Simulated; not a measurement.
Method: r2SCAN, with U_eff = 2.9 eV on Fe d (all-electron-ortho-atomic projectors), collinear spin; PAW, plane waves to 500 eV, 5×5×5 (shifted by 0.5, 0.5, 0.5 steps) mesh, fermi-dirac occupations (width 0.1 eV), atoms fixed.

Computed maps in the lattice plane spanned by b (left to right, 3.85 Å, 12 points from zero) and c (bottom to top, 3.85 Å, 12 points from zero), 90° apart, at height 0.000 along a. The fields are smooth PAW ones with compensation charges, not the true ones near nuclei.

Valence density. Digits on a logarithmic scale: 0 up to 0.03 e/Å³, each further digit a factor of 1.6, 9 from 1.3 e/Å³ up:
```
999789998799
996578987569
775445654457
987433333478
998532123589
999631113699
998532123589
987433333478
775445654457
996578987569
999789998799
999799999799
```

Spin density. Ten even steps from '0' (-0.21 e/Å³) to '9' (10.40 e/Å³):
```
420000000002
000000000000
000000000000
000000000000
000000000000
000000000000
000000000000
000000000000
000000000000
000000000000
420000000002
940000000004
```

Task: The cell is SrFeO₃. Which atoms lie within 0.2 Å of this plane, and where (fractions of b and c)?

Result: Fe at (0.00, 0.00), O at (0.50, 0.00), O at (0.00, 0.50). The whole cell:
```xyz
5
Lattice="3.8516 0.0000 0.0000 0.0000 3.8516 0.0000 0.0000 0.0000 3.8516" Properties=species:S:1:pos:R:3 pbc="T T T"
Fe    0.0000    0.0000    0.0000
O     1.9258    0.0000    0.0000
O     0.0000    1.9258    0.0000
O     0.0000    0.0000    1.9258
Sr    1.9258    1.9258    1.9258
```

Magnetic state (reached from a saved solution, and it need not be the lowest): Fe1 up.

Origin: a known structure type with other elements, at an estimated volume, so it need not be a known compound. Caveats: the k mesh is coarse if the cell is a metal.

Run time: the run behind this (5 atoms in its input) took 59 s (wall time) on one thread (processor not recorded). The program was a development build.
